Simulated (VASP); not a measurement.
# Na2S in VASP: one cell, several levels of theory

Aim: gap, levels, forces and stress of antifluorite Na2S, under -0.5 % biaxial strain in x and y, free along z at fixed geometry. Runs: PBE, r2SCAN. The results are then set beside those of the unnamed code for the same cell.

Program: VASP 6.6.1. PAW datasets, plane waves. The values are computed, spin-unpolarised, and not measurements.

## 1. Starting point

The cell comes from an earlier relaxation with r2SCAN in another program, then strained, with the atoms relaxed again.

Space group I4/mmm (No. 139), tetragonal; conventional cell a = 4.581 Å, c = 6.527 Å, 22.83 Å³ an atom. S has 8 Na at 2.81 Å; Na has 4 S at 2.81 Å.

As a file:

```xyz
3
Lattice="0.0000 3.2392 3.2636 3.2392 0.0000 3.2636 3.2392 3.2392 0.0000" Properties=species:S:1:pos:R:3 pbc="T T T"
S     0.0000    0.0000    0.0000
Na    1.6196    1.6196    1.6318
Na    4.8587    4.8587    4.8954
```

## 2. Single point with PBE

INCAR

```
ENCUT = 520.000000
SIGMA = 0.020000
EDIFF = 1.00e-07
GGA = PE
PREC = Accurate
IBRION = -1
ISIF = 2
ISMEAR = -1
NBANDS = 17
NELM = 120
NSW = 0
LASPH = .TRUE.
LCHARG = .FALSE.
LWAVE = .FALSE.
LREAL = .FALSE.
```

KPOINTS

```
KPOINTS created by Atomic Simulation Environment
0
Gamma
8 8 8
0 0 0
```

KPOINTS_OPT

```
special points
6
Reciprocal
0.0000000000 0.0000000000 0.0000000000 1
0.5000000000 0.0000000000 0.5000000000 1
0.6250000000 0.2500000000 0.6250000000 1
0.3750000000 0.3750000000 0.7500000000 1
0.5000000000 0.5000000000 0.5000000000 1
0.5000000000 0.2500000000 0.7500000000 1
```

POSCAR

```
S  Na
 1.0000000000000000
     0.0000000000000000    3.2391552886000001    3.2635710319000002
     3.2391552886000001    0.0000000000000000    3.2635710319000002
     3.2391552886000001    3.2391552886000001    0.0000000000000000
 S   Na
   1   2
Cartesian
  0.0000000000000000  0.0000000000000000  0.0000000000000000
  1.6195776443000001  1.6195776443000001  1.6317855159500001
  4.8587329329000006  4.8587329329000006  4.8953565478500014
```

The run uses the recommended PBE PAW datasets (20 valence electrons a neutral cell).

On the command line:

```console
$ mpirun -np 1 vasp_std
```

Printed to the terminal (iteration lines stand in OSZICAR):

```text
POSCAR found type information on POSCAR S Na
 POSCAR found :  2 types and       3 ions
 LDA part: xc-table for (Slater+PW92), standard interpolation
 POSCAR, INCAR and KPOINTS ok, starting setup
 FFT: planning ... GRIDC
 FFT: planning ... GRID_SOFT
 FFT: planning ... GRID
 WAVECAR not read
 entering main loop
 Start KPOINTS_OPT (optional k-point list driver)
k-point batch [1-6\6]
```

OSZICAR (excerpt; [...] marks lines left out):

```text
N       E                     dE             d eps       ncg     rms          rms(c)
DAV:   1     0.148702443096E+03    0.14870E+03   -0.10321E+04  2007   0.123E+03
DAV:   2     0.540178543485E+00   -0.14816E+03   -0.14317E+03  2160   0.325E+02
DAV:   3    -0.106188432589E+02   -0.11159E+02   -0.11100E+02  2505   0.888E+01
DAV:   4    -0.108097438617E+02   -0.19090E+00   -0.19074E+00  2414   0.125E+01
DAV:   5    -0.108136914958E+02   -0.39476E-02   -0.39472E-02  2700   0.178E+00    0.372E+00
DAV:   6    -0.100109164122E+02    0.80278E+00   -0.15787E+00  2743   0.555E+00    0.298E+00
DAV:   7    -0.995721868787E+01    0.53698E-01   -0.24216E-01  2448   0.209E+00    0.197E+00
DAV:   8    -0.996667435061E+01   -0.94557E-02   -0.19384E-02  2141   0.113E+00    0.592E-01
DAV:   9    -0.996667150743E+01    0.28432E-05   -0.34685E-04  2710   0.122E-01    0.613E-01
DAV:  10    -0.996972013538E+01   -0.30486E-02   -0.25933E-03  2179   0.219E-01    0.141E+00
[... 9 lines left out ...]
   1 F= -.99680231E+01 E0= -.99680231E+01  d E =-.922495E-12
       N       E                     dE             ncg
DAV:   1     0.117489343958E+04   -0.38808E+04      204
DAV:   2     0.310782989465E+03   -0.86411E+03      228
DAV:   3     0.243874233116E+03   -0.66909E+02      234
DAV:   4     0.242418807737E+03   -0.14554E+01      262
DAV:   5     0.242396750843E+03   -0.22057E-01      248
DAV:   6     0.242395837791E+03   -0.91305E-03      296
DAV:   7     0.242395785109E+03   -0.52682E-04      231
DAV:   8     0.242395781609E+03   -0.35005E-05      288
DAV:   9     0.242395781413E+03   -0.19635E-06      206
DAV:  10     0.242395781404E+03   -0.86109E-08      176
```

The lines after F= are the extra pass for the points of KPOINTS_OPT, at fixed density; their E is not a total energy.

Parts of OUTCAR:

```text
k-points           NKPTS =     59   k-points in BZ     NKDIM =     59   number of bands    NBANDS=     17

   NELECT =      20.0000    total number of electrons

   dimension x,y,z NGX =    36 NGY =   36 NGZ =   36
   dimension x,y,z NGXF=    72 NGYF=   72 NGZF=   72

  energy-cutoff  :      520.00
  volume of cell :       68.48
      direct lattice vectors                 reciprocal lattice vectors
     0.000000000  3.239155289  3.263571032    -0.154361232  0.154361232  0.153206410
     3.239155289  0.000000000  3.263571032     0.154361232 -0.154361232  0.153206410
     3.239155289  3.239155289  0.000000000     0.154361232  0.154361232 -0.153206410

 k-points in reciprocal lattice and weights: KPOINTS created by Atomic Simulation Env
   0.00000000  0.00000000  0.00000000       0.002
   0.12500000  0.00000000  0.00000000       0.016
   0.25000000  0.00000000  0.00000000       0.016
   0.37500000  0.00000000  0.00000000       0.016
   0.50000000  0.00000000  0.00000000       0.008
   0.12500000  0.12500000  0.00000000       0.004
   0.25000000  0.12500000  0.00000000       0.016
   0.37500000  0.12500000  0.00000000       0.016
[... 51 more k-points ...]

 E-fermi :   0.7677

 k-point     1 :       0.0000    0.0000    0.0000
  band No.  band energies     occupation
      1     -21.9190      2.00000
      2     -21.9190      2.00000
      3     -21.9127      2.00000
      4     -21.8598      2.00000
      5     -21.8598      2.00000
      6     -21.8591      2.00000
      7      -9.8902      2.00000
      8       0.2720      2.00000
      9       0.2856      2.00000
     10       0.2856      2.00000
     11       2.8366      0.00000
     12       8.0959      0.00000
     13       8.0959      0.00000
     14       8.0980      0.00000
     15       9.6382      0.00000
     16       9.7345      0.00000
     17      11.5265      0.00000

 k-point     2 :       0.1250    0.0000    0.0000
  band No.  band energies     occupation
      1     -21.9174      2.00000
      2     -21.9169      2.00000
      3     -21.9110      2.00000
      4     -21.8630      2.00000
      5     -21.8621      2.00000
      6     -21.8615      2.00000
      7      -9.8536      2.00000
      8      -0.0969      2.00000
      9       0.2550      2.00000
     10       0.2661      2.00000
     11       3.3196      0.00000
     12       7.8757      0.00000
     13       8.1872      0.00000
     14       8.1941      0.00000
     15       9.2748      0.00000
     16       9.3487      0.00000
     17      11.1777      0.00000

 k-point     3 :       0.2500    0.0000    0.0000
  band No.  band energies     occupation
      1     -21.9127      2.00000
      2     -21.9109      2.00000
      3     -21.9060      2.00000
      4     -21.8720      2.00000
      5     -21.8689      2.00000
      6     -21.8678      2.00000
      7      -9.7632      2.00000
      8      -0.7391      2.00000
      9       0.2047      2.00000
     10       0.2206      2.00000
     11       4.2068      0.00000
     12       7.4167      0.00000
     13       7.9758      0.00000
     14       8.0233      0.00000
     15       9.4923      0.00000
     16       9.5022      0.00000
     17      10.7191      0.00000

 k-point     4 :       0.3750    0.0000    0.0000
  band No.  band energies     occupation
      1     -21.9055      2.00000
      2     -21.9016      2.00000
      3     -21.8979      2.00000
      4     -21.8835      2.00000
      5     -21.8788      2.00000
      6     -21.8771      2.00000
      7      -9.6695      2.00000
      8      -1.2209      2.00000
      9       0.1566      2.00000
     10       0.1770      2.00000
     11       4.9052      0.00000
     12       6.9973      0.00000
     13       7.5962      0.00000
     14       7.6517      0.00000
     15      10.5199      0.00000
     16      10.5404      0.00000
     17      10.9676      0.00000

 k-point     5 :       0.5000    0.0000    0.0000
  band No.  band energies     occupation
      1     -21.8982      2.00000
      2     -21.8929      2.00000
      3     -21.8912      2.00000
      4     -21.8895      2.00000
      5     -21.8883      2.00000
      6     -21.8870      2.00000
      7      -9.6297      2.00000
      8      -1.3954      2.00000
      9       0.1373      2.00000
     10       0.1595      2.00000
     11       5.1593      0.00000
     12       6.8173      0.00000
     13       7.4504      0.00000
     14       7.5065      0.00000
     15      11.6383      0.00000
     16      11.7465      0.00000
     17      11.7996      0.00000

 k-point     6 :       0.1250    0.1250    0.0000
  band No.  band energies     occupation
      1     -21.9207      2.00000
      2     -21.9207      2.00000
      3     -21.9027      2.00000
      4     -21.8713      2.00000
      5     -21.8587      2.00000
      6     -21.8587      2.00000
      7      -9.8419      2.00000
      8      -0.1229      2.00000
      9       0.2120      2.00000
     10       0.2120      2.00000
     11       3.4615      0.00000
     12       7.7566      0.00000
     13       8.3129      0.00000
     14       8.3129      0.00000
     15       8.4559      0.00000
     16       9.9407      0.00000
     17      12.0055      0.00000

 k-point     7 :       0.2500    0.1250    0.0000
  band No.  band energies     occupation
      1     -21.9206      2.00000
      2     -21.9200      2.00000
      3     -21.8924      2.00000
      4     -21.8840      2.00000
      5     -21.8607      2.00000
      6     -21.8601      2.00000
      7      -9.7699      2.00000
      8      -0.5910      2.00000
      9       0.1437      2.00000
     10       0.1492      2.00000
     11       4.1714      0.00000
     12       7.4156      0.00000
     13       7.6578      0.00000
     14       8.3932      0.00000
     15       8.8373      0.00000
     16      10.1016      0.00000
     17      11.5035      0.00000

[... the tables of k-points 8 to 59 left out ...]

  Total        0.4807086      0.4807086      0.3556396      0.0000000      0.0000000      0.0000000
  in kB       11.2462027     11.2462027      8.3202064      0.0000000      0.0000000      0.0000000
  external PRESSURE =      10.2708706 kB  Pullay stress =       0.0000000 kB

 POSITION                                       TOTAL-FORCE (eV/Angst)
 -----------------------------------------------------------------------------------
      0.00000      0.00000      0.00000        -0.000000      0.000000     -0.000000
      1.61958      1.61958      1.63179         0.000000      0.000000      0.000000
      4.85873      4.85873      4.89536        -0.000000     -0.000000     -0.000000
 -----------------------------------------------------------------------------------
    total drift:                                0.000000      0.000000      0.000000

  FREE ENERGIE OF THE ION-ELECTRON SYSTEM (eV)
  ---------------------------------------------------
  free  energy   TOTEN  =        -9.9680230999 eV

  energy  without entropy=       -9.9680230999  energy(sigma->0) =       -9.96802310
```

Hardware: 1 MPI rank of Intel Xeon Platinum 8488C, shared host.

The levels at the points of KPOINTS_OPT are read from vasprun.xml.

Levels at the named points, in eV from the top of band v (v: the last filled band by count, c: the next):

```
point    v−1      v     c   c+1
    Γ   0.00   0.00  2.55  7.81
    X  -0.48  -0.48  3.85  6.05
    U  -0.95  -0.37  4.56  6.49
    K  -0.94  -0.35  4.57  6.53
    L  -0.15  -0.13  4.87  6.53
    W  -1.03  -0.59  4.84  7.29
```

The PBE gap is 2.55 eV, direct at Γ. Pressure: 1.03 GPa; the forces vanish within 0.01 eV/Å.

(Continued in part 2 of 2.)

Wall time of the runs with 3 atoms in the input: PBE single point, 96 s; r2SCAN single point, 3.2 min. They ran on one MPI rank of Intel Xeon Platinum 8488C. This isn't a like-for-like benchmark. The machines were shared with other jobs, which can slow a run.
